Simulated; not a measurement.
Na started on a Si site and Na started on a Si site, 4.40 Å apart on the ideal sites in α-quartz SiO2, 72 atoms, charge 0

Level of theory: DFT, PBEsol, PAW, plane waves.

Command:

```sh
dft run in.yaml --threads 8 --pin off --max-ram 118750MiB --runs-dir r --events-out ev --progress --plain --backend cuda --devices 0, --max-vram 170GiB
```

The input less its lattice and atoms (starting moments on atoms near the defect: 4 μB in all):

```yaml
crystal:
  symmetry: { detect: false }
kpoints:
  mp_grid: { grid: [1, 1, 1], shift: [0.25, 0.25, 0.25] }
hamiltonian:
  xc: pbesol
magnetization:
  spin_polarized: true
  initial_magnetization: 4
  spin_locking: { lock_magnetization: hard }
scf:
  occupations: { method: fermi_dirac, width: 0.01 }
relax:
  f_tol: 0.03
  max_steps: 80
  escape_saddle: false
  adjacent_minimum: "off"
output:
  forces: true
  eigenvalues: true
  populations: true
```

Start:

```xyz
72
Lattice="9.9016 0.0000 0.0000 -4.9508 8.5751 0.0000 0.0000 0.0000 10.8859" Properties=species:S:1:pos:R:3 pbc="T T T"
Na    2.3571    0.0171    1.8330
Na    1.2687    2.2362    5.4338
Si    2.3369    0.0238    7.2511
Si   -0.1740    4.2538    1.8248
Si   -0.1500    4.2933    7.3144
Si    2.3328    8.5486    1.8369
Si    2.3127    8.5646    7.2569
Si    4.8287    4.2718    1.7842
Si    4.7929    4.2623    7.2378
Si   -1.1662    2.0468    3.6506
Si    8.7177    2.0126    9.0688
Si    6.2651    6.2900    3.6617
Si   -3.6357    6.3137    9.0673
Si    3.8159    2.0277    3.6198
Si    3.8167    2.0379    9.0799
Si    1.3151    6.3029    3.6132
Si    1.3152    6.2965    9.0781
Si    1.3290    2.2799    0.0383
Si   -1.1906    6.5383    0.0478
Si   -1.1753    6.5605    5.4518
Si    6.2544    2.2933   10.8744
Si    6.2721    2.2979    5.4412
Si    3.7492    6.5645    0.0069
Si    3.7925    6.5587    5.4281
O     1.3472    1.1309    1.1422
O     1.4300    1.1493    6.5877
O    -1.1047    5.4376    1.1393
O    -1.1117    5.4437    6.6626
O     6.3399    1.1920    1.1567
O     6.3436    1.1467    6.5974
O     3.8770    5.4128    1.1673
O     3.8380    5.4347    6.5934
O     3.2433    0.6213    2.9791
O     3.2876    0.6533    8.4341
O     0.7687    4.9404    2.9787
O     0.8111    4.9165    8.4042
O     8.2093    0.6527    2.9802
O     8.2337    0.5825    8.4508
O     5.7341    4.9189    2.9819
O     5.7445    4.9116    8.4396
O     2.7434    2.5405    4.8116
O     2.7606    2.5530   10.2361
O     0.3286    6.8214    4.7817
O     0.2859    6.8046   10.2406
O     7.7302    2.5198    4.7853
O     7.7030    2.4939   10.2429
O     5.2439    6.8018    4.7849
O     5.2132    6.8035   10.2533
O     0.2960    1.7456    4.3106
O     0.2813    1.7413    9.7351
O    -2.1128    6.0891    4.2316
O    -2.1822    6.0568    9.7120
O     5.2693    1.7912    4.2516
O     5.2375    1.7786    9.7175
O     2.7788    6.0582    4.2786
O     2.7488    6.0967    9.7156
O    -1.1158    3.1261    2.4897
O    -1.0881    3.1514    7.8975
O    -3.5796    7.4456    2.4778
O    -3.5907    7.4173    7.9090
O     3.8543    3.1477    2.4775
O     3.8443    3.1653    7.9167
O     1.3845    7.4583    2.4496
O     1.3919    7.4394    7.9035
O     0.7681    3.6394    0.6587
O     0.8015    3.6689    6.0953
O    -1.6557    7.9259    0.6375
O    -1.6691    7.9758    6.1234
O     5.7369    3.6562    0.6604
O     5.7474    3.6795    6.0607
O     3.2509    7.9384    0.6570
O     3.2660    7.9232    6.1175
```

Steps:

```
 step  energy less the first (eV)  largest force component (eV/Å)
start                       0.000                           9.537
    1                      -7.042                           5.637
    2                     -12.029                           2.237
    3                     -14.056                           0.872
    4                     -14.965                           0.717
    5                     -15.470                           0.407
    6                     -15.647                           0.267
    7                     -15.769                           0.218
    8                     -15.805                           0.182
    9                     -15.837                           0.114
   10                     -15.881                           0.152
   11                     -15.906                           0.126
   12                     -15.932                           0.086
   13                     -15.942                           0.082
   14                     -15.953                           0.077
   15                     -15.969                           0.133
   16                     -15.980                           0.161
   17                     -15.993                           0.129
   18                     -16.015                           0.167
   19                     -16.038                           0.272
   20                     -16.064                           0.251
   21                     -16.116                           0.307
   22                     -16.168                           0.253
   23                     -16.234                           0.354
   24                     -16.349                           0.483
   25                     -16.454                           0.911
   26                     -16.644                           0.408
   27                     -16.744                           0.226
   28                     -16.779                           0.273
   29                     -16.798                           0.300
   30                     -16.832                           0.125
   31                     -16.837                           0.070
   32                     -16.846                           0.113
   33                     -16.852                           0.055
   34                     -16.856                           0.034
   35                     -16.863                           0.151
   36                     -16.868                           0.155
   37                     -16.874                           0.198
   38                     -16.876                           0.155
   39                     -16.882                           0.087
   40                     -16.883                           0.020
```

End:

```
Na Si O
1.0
     9.90164    0.00000    0.00000
    -4.95082    8.57507    0.00000
     0.00000    0.00000   10.88588
Na Si O
2 22 48
Cartesian
  1.4937 0.4034 2.5622
  1.8803 3.0131 5.3556
  2.1632 0.0933 7.2796
  -0.0937 4.2498 1.7529
  -0.4840 4.5853 7.4178
  7.3351 0.0473 1.9414
  2.4234 8.4921 7.3113
  4.8384 4.1261 1.7189
  5.0603 4.1968 7.1350
  -0.8879 2.0720 3.6114
  -1.1337 2.1142 8.9616
  6.1535 6.1073 3.4126
  6.0367 6.3686 9.0851
  4.5054 1.8293 3.4603
  3.9009 2.0057 8.9931
  1.1721 6.3774 3.6997
  0.8989 6.5717 9.3271
  1.4434 2.2489 10.6774
  -1.4399 6.6972 0.2192
  -1.4225 6.6070 5.3745
  6.3563 2.2329 10.8516
  6.7097 2.2071 5.4182
  3.4958 6.3958 0.0956
  3.8011 6.4484 5.3590
  1.4430 0.7484 0.4065
  1.2614 1.3182 6.7056
  -0.9660 5.3047 0.9047
  -1.5104 5.5024 6.5699
  6.4087 1.1603 1.1911
  6.4905 0.9885 6.4617
  3.7770 5.2045 1.1703
  4.0639 5.1791 6.3284
  3.5327 0.5206 3.6923
  3.2496 0.6556 8.3736
  0.7566 5.0479 2.8850
  0.0799 5.2759 8.7757
  8.3860 0.6894 2.9907
  8.3219 0.6757 8.3786
  5.5749 4.6058 3.0903
  5.9072 4.9516 8.2826
  3.5041 1.6722 4.7552
  2.9129 2.6716 10.1061
  0.1006 6.7850 4.8469
  -0.1512 7.3393 10.3049
  8.2471 2.4528 5.0065
  7.8407 2.4426 10.2548
  5.1198 6.8140 4.4829
  4.6832 6.5855 9.9256
  0.6760 1.9339 3.8884
  0.4146 2.1474 9.4127
  -2.3011 6.0491 4.1353
  -2.5763 6.2987 10.0358
  6.0163 1.8504 3.9582
  5.3416 1.7069 9.6922
  2.6002 6.0072 4.3670
  2.1477 5.9962 10.1742
  -1.1373 3.2408 2.4873
  -1.3244 3.2600 7.8306
  -3.7075 6.8519 1.9766
  -3.7228 7.5590 8.0067
  4.0564 2.7608 2.2389
  4.1066 3.0588 7.7763
  1.3314 7.6493 2.7032
  1.4024 7.5113 8.1046
  0.9370 3.4135 0.8154
  0.8261 4.4582 6.4862
  -1.8451 7.8163 1.3601
  -1.9999 7.9503 6.0525
  5.8484 3.6677 0.5427
  6.0419 3.5389 6.0256
  3.2512 7.8007 0.8555
  3.3713 7.7073 6.2657
```

The run converged.

Time: 38 s of wall time on one NVIDIA GB200 with 8 processor threads, on a host shared with other runs; peak host memory 1.9 GiB.

Question: How much energy did the relaxation gain, and which atom moved most?

Answer: 16.88 eV in 40 steps, from a start with small random displacements; atom 1 (Na) moved 1.19 Å, the median atom 0.29 Å (drift of the whole cell removed).

The moment started at 4 μB and ended at 4.0 μB; no other spin state is shown. The program warned that the state may not be the lowest. The one k point has no symmetry partners, which can distort the end along one axis.
